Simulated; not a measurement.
A crystal relaxed with r2SCAN has space group Pmm2 (No. 25) and a = 3.333 Å, b = 5.584 Å, c = 6.287 Å.

```tsv
atom	site	x	y	z
Si	1c	0.5000	0.0000	0.5876
Si	2g	0.0000	0.7525	0.9307
Xx	2h	0.5000	0.7712	0.4194
Xx	1a	0.0000	0.0000	0.0725
Xx	1a	0.0000	0.0000	0.6710
Xx	2h	0.5000	0.7614	0.8373
Ge	1d	0.5000	0.5000	0.5502
Xx	1b	0.0000	0.5000	0.0691
Xx	1b	0.0000	0.5000	0.6746
```

With r2SCAN the valence top lies at Z–U (0.68 of the way from Z) and the conduction bottom at Γ, 4.75 eV higher; the smallest vertical gap, at Γ, is 4.97 eV. PBE gives an indirect gap of 4.07 eV, from Z–U (0.70 of the way from Z) to Γ; the least direct gap is 4.25 eV at Γ. Meshes: r2SCAN 8×6×4, PBE 8×6×4. r2SCAN's ε∞ is 3.1, 3.3 and 2.8 along x, y and z.

Q: Which element is Xx?
A. S
B. Te
C. Se
D. O

A: D. Xx is O: Si3GeO8 on the sites of tetragonal HfO2 (relaxed group Pmm2) (it has left that coordination). Around Si lie 6 O at 1.66–2.06 Å; around Si lie 6 O at 1.64–2.14 Å; around O lie 1 Si at 1.66 Å and 1 Ge at 1.72 Å; around O lie 2 Si at 1.64 Å; around O lie 4 Si at 1.75–2.14 Å; around O lie 3 Si at 1.77–2.06 Å; around Ge lie 4 O at 1.72–1.84 Å; around O lie 2 Si at 1.66 Å (further sites aren't listed).

Spin-unpolarised throughout. Whether this structure exists isn't addressed.

The runs are scalar-relativistic, without spin-orbit coupling.

Where an edge lies off the special points, it is a point of the mesh or the k point where a search put PBE's edge or least direct gap, reused for the other functionals, whose own edges may lie a little apart; PBE's own value is read along its path and can be a few hundredths of an eV high.

For a response run the program warns that the ground state's bands aren't all converged, so ε∞ carries an extra error.

Time and hardware: 5 timed runs behind this (inputs of 12 atoms) needed 6.3 s to 2.2 min of wall time each (median 64 s), on one NVIDIA H100 GPU, with 2 threads of AMD EPYC 7R13 (Zen 3). Among them: r2SCAN single point, 6.3 s; PBE band structure, 11 s; r2SCAN relaxation, 64 s; PBE relaxation, 2.2 min. The times give a sense of scale, and aren't a controlled comparison. The hosts were shared with other jobs. The program was a development build.
